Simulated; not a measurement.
All numbers below come from an electronic-structure code, DFT PBE, scalar-relativistic, plane waves, PAW. Settings: cutoff 420 eV, Γ-centred meshes spaced at most about 0.3 Å⁻¹, and about 0.25 Å⁻¹ or finer for metals (2π included), Gaussian smearing. No spin polarisation in the final relaxations.

Temperature and zero-point effects are left out.

Two forms of CdHg3Te4 were relaxed alike.

A.

```cif
data_structure
_symmetry_space_group_name_H-M 'P-4m2'
_symmetry_Int_Tables_number 115
_cell_length_a 4.6997
_cell_length_b 4.6997
_cell_length_c 13.2679
_cell_angle_alpha 90.000
_cell_angle_beta 90.000
_cell_angle_gamma 90.000
_cell_volume 293.05
loop_
_atom_site_label
_atom_site_type_symbol
_atom_site_symmetry_multiplicity
_atom_site_Wyckoff_symbol
_atom_site_fract_x
_atom_site_fract_y
_atom_site_fract_z
_atom_site_occupancy
Cd1 Cd 1 b 0.50000 0.50000 0.00000 1
Hg1 Hg 2 e 0.00000 0.00000 0.75051 1
Hg2 Hg 1 c 0.50000 0.50000 0.50000 1
Te1 Te 2 g 0.50000 0.00000 0.87617 1
Te2 Te 2 g 0.50000 0.00000 0.37469 1
```

B.

```cif
data_structure
_symmetry_space_group_name_H-M 'I4/mmm'
_symmetry_Int_Tables_number 139
_cell_length_a 6.1208
_cell_length_b 6.1208
_cell_length_c 12.3612
_cell_angle_alpha 90.000
_cell_angle_beta 90.000
_cell_angle_gamma 90.000
_cell_volume 463.10
loop_
_atom_site_label
_atom_site_type_symbol
_atom_site_symmetry_multiplicity
_atom_site_Wyckoff_symbol
_atom_site_fract_x
_atom_site_fract_y
_atom_site_fract_z
_atom_site_occupancy
Cd1 Cd 2 b 0.50000 0.50000 0.00000 1
Hg1 Hg 2 a 0.00000 0.00000 0.00000 1
Hg2 Hg 4 d 0.00000 0.50000 0.25000 1
Te1 Te 4 e 0.50000 0.50000 0.24260 1
Te2 Te 4 c 0.00000 0.50000 0.00000 1
```

Question: Which form is favoured at zero pressure, and by what margin per atom?

Answer: A is lower, by 155 meV/atom. A has Cd and Hg ordered on zinc blende sites, space group P-4m2 (No. 115), 36.6 Å³/atom and no gap on its mesh; B has Cd and Hg ordered on rock salt sites, space group I4/mmm (No. 139), 28.9 Å³/atom and no gap. Counting Te atoms around Cd and Hg (those within 1.25 times the shortest such distance or 1.15 times the sum of covalent radii), A has Cd 4, Hg 4 and B has Cd 6, Hg 6. The lower one is the more open, so pressure narrows the difference. Both come from invented guesses.

These runs have no spin–orbit coupling, which can matter for Hg and Te. Cells relaxed within their symmetry can be saddle points.

Of two of the runs behind this (PBE cell relaxation; inputs of 8 atoms), the shorter took 2.9 min of wall time and the longer 3.4 min, on one thread of Intel Xeon 6975P-C (Granite Rapids). Launch command: `dft run input.yaml --threads 1 --pin off --max-ram 2560MiB --backend cpu --events-out ev --progress --plain --runs-dir out`. The hosts were shared, so the times are rough. The program was a development build.
